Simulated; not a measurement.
All numbers below come from an electronic-structure code, DFT PBE, scalar-relativistic, plane waves, PAW. Settings: cutoff 420 eV, Γ-centred meshes spaced at most about 0.3 Å⁻¹, and about 0.25 Å⁻¹ or finer for metals (2π included), Gaussian smearing. No spin polarisation in the final relaxations.

All energies are static (0 K, no zero-point motion).

Two relaxed structures of Na2Nb2O:

A.

Space group P4/mmm (No. 123). a = 2.999 Å, b = 2.999 Å, c = 10.645 Å, α = 90.00°, β = 90.00°, γ = 90.00°
```
atom  site  symmetry       x       y       z
  Na    1a     4/mmm  0.0000  0.0000  0.0000
  Na    1d     4/mmm  0.5000  0.5000  0.5000
  Nb    2h       4mm  0.5000  0.5000  0.8061
   O    1c     4/mmm  0.5000  0.5000  0.0000
```

B.

Space group P-3m1 (No. 164). a = 3.321 Å, b = 3.321 Å, c = 10.500 Å, α = 90.00°, β = 90.00°, γ = 120.00°
```csv
atom,site,symmetry,x,y,z
Na,2d,3m.,0.6667,0.3333,0.8928
Nb,2d,3m.,0.6667,0.3333,0.4159
O,1a,-3m.,0.0000,0.0000,0.0000
```

Problem. Which is lower in energy, and by how much?

Solution. B is lower, by 133 meV/atom. A has space group P4/mmm (No. 123), 19.1 Å³/atom and no gap on its mesh; B has space group P-3m1 (No. 164), 20.1 Å³/atom and no gap. The lower one is the more open, so pressure narrows the difference. In A, around Na on its first site lie 4 O at 2.12 Å, 8 Nb at 2.96 Å and 4 Na at 3.00 Å; around Nb lie 1 O at 2.06 Å, 4 Na at 2.96 Å, 4 Nb at 3.00 Å and 1 Na at 3.26 Å; O is surrounded by 2 Nb at 2.06 Å and 4 Na at 2.12 Å; 1 more site not described. In B, Na has 3 O at 2.22 Å, 3 Na at 2.96 Å and 6 Na at 3.32 Å; Nb has 3 Nb at 2.61 Å and 6 Nb at 3.32 Å; O is surrounded by 6 Na at 2.22 Å. Both come from invented guesses.

A magnetic state wasn't ruled out in cells without spin, among them P4/mmm, P-3m1. Cells relaxed within their symmetry can be saddle points.

The lower-energy structure separates the constituents: oxygen is surrounded only by sodium, while niobium forms a buckled metallic double layer. The preference for B is notable because it gives up the short Nb–O contacts of A. The likely compensation is stronger Nb–Nb d bonding, with three contacts at 2.61 Å, shorter than in bcc niobium, against four at 3.00 Å in A. Relief of strain probably contributes too: in A the square net shared with niobium squeezes Na–O to 2.12 Å, very short for this ionic pair, and B relaxes it only partly, to 2.22 Å.

Formally, B resembles a sodium oxide slab alternating with nearly neutral niobium, so its missing gap is expected from partly filled Nb d bands. The energy difference alone can't separate the metal–metal bonding from the strain contribution. Nor does it show that the compound would form: sodium and niobium hardly mix, and separation into sodium, niobium and their oxides is a plausible competitor that this comparison leaves untested.

Cost: of two of the runs behind this (PBE cell relaxation; inputs of 5 atoms), the shorter took 2.2 min of wall time and the longer 2.5 min, on one thread of Intel Xeon at 2.5 GHz (Skylake/Cascade Lake). Launch command: `dft run input.yaml --threads 1 --pin off --max-ram 2560MiB --backend cpu --events-out ev --progress --plain --runs-dir out`. The hosts were shared with other jobs. The program was a development build.
